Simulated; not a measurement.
**What a trial cell of MgAu3 relaxes into**

These are results of DFT PBE, scalar-relativistic, plane waves, PAW, not measurements. Cutoff 420 eV, Γ-centred k mesh, Gaussian smearing, no spin polarisation in the final step.

MgAu3 was placed on the A15 structure type (Pm-3n, No. 223), with Mg in place of Si, Au in place of Cr, at a guessed volume.

```
CELL_PARAMETERS angstrom
5.20768 0.00000 0.00000
0.00000 5.20768 0.00000
0.00000 0.00000 5.20768
ATOMIC_POSITIONS crystal
Mg 0.00000 0.00000 0.00000
Mg 0.50000 0.50000 0.50000
Au 0.00000 0.50000 0.25000
Au 0.00000 0.50000 0.75000
Au 0.25000 0.00000 0.50000
Au 0.75000 0.00000 0.50000
Au 0.50000 0.75000 0.00000
Au 0.50000 0.25000 0.00000
```

Cell and atoms relax at zero pressure; the relaxation can't lower the symmetry of the start. After a coarse first stage the cell is made exact in the group found at 0.06 Å.

Formation energies are uncorrected and refer to the elements' standard structures at the same level.

**Question.** Which crystal results?

**Answer.** It keeps Pm-3n (No. 223). The result has the A15 structure. Conventional cell: a = 5.289 Å. Around Mg lie 12 Au at 2.96 Å; Au has 2 Au at 2.64 Å, 4 Mg at 2.96 Å and 8 Au at 3.24 Å.

Space group Pm-3n (No. 223). a = 5.289 Å, b = 5.289 Å, c = 5.289 Å, α = 90.00°, β = 90.00°, γ = 90.00°
| atom | site | symmetry | x | y | z |
| --- | --- | --- | --- | --- | --- |
| Mg | 2a | m-3. | 0.0000 | 0.0000 | 0.0000 |
| Au | 6c | -4m.2 | 0.0000 | 0.5000 | 0.2500 |

**Question.** What are its volume, energy, density and gap?

**Answer.** The volume per atom is 18.49 Å³, the density is 13.81 g/cm³ and the energy over the elements is -0.32 eV/atom. The gap on the 8×8×8 mesh is 0 eV (a metal).

The final run used a 8×8×8 mesh on its 8-atom cell and 0.10 eV smearing. For metals, differences of a few meV/atom aren't resolved. Spin–orbit coupling is left out. Symmetry constrained the relaxation, so the result can be a saddle point.

Cost: 3 runs of about 1.7 core-minutes in all, on Intel Xeon 6975P-C (Granite Rapids) (shared hosts).